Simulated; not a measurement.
Electric field gradients in AlP

```yaml
crystal:
  lattice:
    - [3.88722, 0.00000, 0.00000]
    - [-1.94361, 3.36643, 0.00000]
    - [0.00000, 0.00000, 6.38113]
  atoms:
    - { symbol: Al, position: [0.33333, 0.66667, 0.00056] }
    - { symbol: Al, position: [0.66667, 0.33333, 0.50056] }
    - { symbol: P, position: [0.33333, 0.66667, 0.37544] }
    - { symbol: P, position: [0.66667, 0.33333, 0.87544] }
```

Atoms are numbered in the order listed.

The structure comes from a relaxation in the same program, started in the wurtzite type, and has space group P6_3mc. Whether it is a known phase or the ground state wasn't checked.

All numbers are computed: DFT, PBE, all-electron PAW with datasets made for the crystal, scalar-relativistic; DFT, PBE, PAW with the program's default frozen-core files, scalar-relativistic.

For the crystal-made all-electron datasets (AE datasets): a Γ-centred 10×10×6 k mesh, Fermi–Dirac smearing of 0.03 eV, cutoff 180 eV (chosen by the program for this cell), no spin polarisation. PAW takes a cutoff of 420 eV at this cell. The runs share mesh, smearing and spin set-up.

Vzz is the principal value of largest size of the traceless field-gradient tensor, in 10²¹ V/m², and η = (Vxx − Vyy)/Vzz with |Vzz| ≥ |Vyy| ≥ |Vxx|.

| site | site symmetry | Vzz (η), AE datasets | Vzz (η), PAW |
| --- | --- | --- | --- |
| Al1 | 3m. | 0.10 (η = 0.00) | 0.10 (η = 0.00) |
| P3 | 3m. | 0.31 (η = 0.00) | 0.31 (η = 0.00) |

Timing: of two timed runs behind this (inputs of 4 atoms), the shorter took 11 s of wall time and the longer 32 s, on one thread (processor not recorded). Launch command: `dft run input.yaml --threads 1 --pin off --max-ram 3072MiB --backend cpu --events-out ev --progress --plain --runs-dir out`. The program was a development build.
